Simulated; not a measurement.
# Trial structures of Si3Br: starts and ends

Level of theory: DFT PBE, scalar-relativistic, plane waves, PAW. Settings: cutoff 420 eV, Γ-centred meshes spaced at most about 0.3 Å⁻¹, and about 0.25 Å⁻¹ or finer for metals (2π included), Gaussian smearing. No spin polarisation in the final relaxations.

Each guess was relaxed in cell and atoms at zero pressure, within the symmetry of its start. Temperature and zero-point effects are left out. Coordination counts Si atoms around Br (those within 1.25 times the shortest such distance or 1.15 times the sum of covalent radii; a plus sign parts nearer from farther groups; the shortest distance is added where it is long for a bond).

```tsv
guess	made from	start group	V start (Å³/atom)	end group	V end (Å³/atom)	coordination at the end	gap on mesh (eV)	E over the lowest end (meV/atom)
1	Al3V type	I4/mmm	19.0	I4/mmm	21.0	Br 4	0	408
2	ZnAg3 type	Pm-3m	17.4	Pm-3m	18.8	Br 12 from 3.0 Å	0	579
3	Co3Ir type	P-6m2	21.0	P-6m2	20.1	Br 6+2 from 3.1 Å	0	0
4	ZnFe3 type	Cmmm	19.9	P4/mmm	20.5	Br 8+2 from 3.6 Å	0	156
5	SnPd3 type	P4/mmm	17.0	?	?	?	?	?
6	random cell	Fm-3m	23.6	Fm-3m (BiF3 (D0_3))	17.9	Br 8+6 from 2.9 Å	0	369
```

Guess 5 as it starts:

Space group P4/mmm (No. 123). a = 4.202 Å, b = 4.202 Å, c = 3.840 Å, α = 90.00°, β = 90.00°, γ = 90.00°
| atom | site | symmetry | x | y | z |
| --- | --- | --- | --- | --- | --- |
| Si | 2e | mmm. | 0.0000 | 0.5000 | 0.5000 |
| Si | 1c | 4/mmm | 0.5000 | 0.5000 | 0.0000 |
| Br | 1a | 4/mmm | 0.0000 | 0.0000 | 0.0000 |

Question: Fill in the missing row: what does this guess relax into, and where does it rank?

Answer: It ends in space group P4/mmm (No. 123), with a = 4.869 Å, c = 3.077 Å, 18.2 Å³/atom and no gap. It lies 0.35 eV/atom over the lowest end, above guess 4 and below guess 6. Counting Si atoms around Br, this end has Br 8+4 from 2.9 Å and the lowest (guess 3) has Br 6+2 from 3.1 Å. The lowest (guess 3) holds Si–Si nets (shortest 2.48 Å); in this end the shortest Si–Si distance is 2.88 Å.

```
Si Br
1.0
     4.86935    0.00000    0.00000
     0.00000    4.86935    0.00000
     0.00000    0.00000    3.07735
Si Br
3 1
Direct
  0.00000 0.50000 0.50000
  0.50000 0.00000 0.50000
  0.50000 0.50000 0.00000
  0.00000 0.00000 0.00000
```

Formation energies are uncorrected and refer to the elements' standard structures at the same level. The references include crystalline Br.

Question: Is the lowest end bound against the elements?

Answer: No: its formation energy is +0.38 eV/atom. A positive value: parting into the elements would lower its energy.

Weakly bound directions are ill-defined at this level, which has no dispersion term (P4/mmm at 20.5 Å³/atom, I4/mmm), and this can change margins and order among such cells. In P-6m2, P4/mmm at 20.5 Å³/atom, P4/mmm at 18.2 Å³/atom, Fm-3m, I4/mmm and others an odd number of electrons in the primitive cell allows no gap without spin; a larger cell or a magnetic state could open one. A magnetic state wasn't ruled out in cells without spin, among them P-6m2, P4/mmm at 20.5 Å³/atom, P4/mmm at 18.2 Å³/atom, Fm-3m, I4/mmm and others. The reference form of Br is held partly by dispersion forces, which this level lacks. Cells relaxed within their symmetry can be saddle points. A lower structure may well exist outside this small set. Some candidate types were left out of the draw beforehand, so a known form may be missing.

Run times: 6 of the runs behind this (PBE cell relaxation; inputs of 4 atoms) took 12 s to 2.5 min of wall time each (median 33 s), on one thread of Intel Xeon 6975P-C (Granite Rapids). Launch command: `dft run input.yaml --threads 1 --pin off --max-ram 2560MiB --backend cpu --events-out ev --progress --plain --runs-dir out`. The hosts were shared, so the times are rough. The program was a development build.
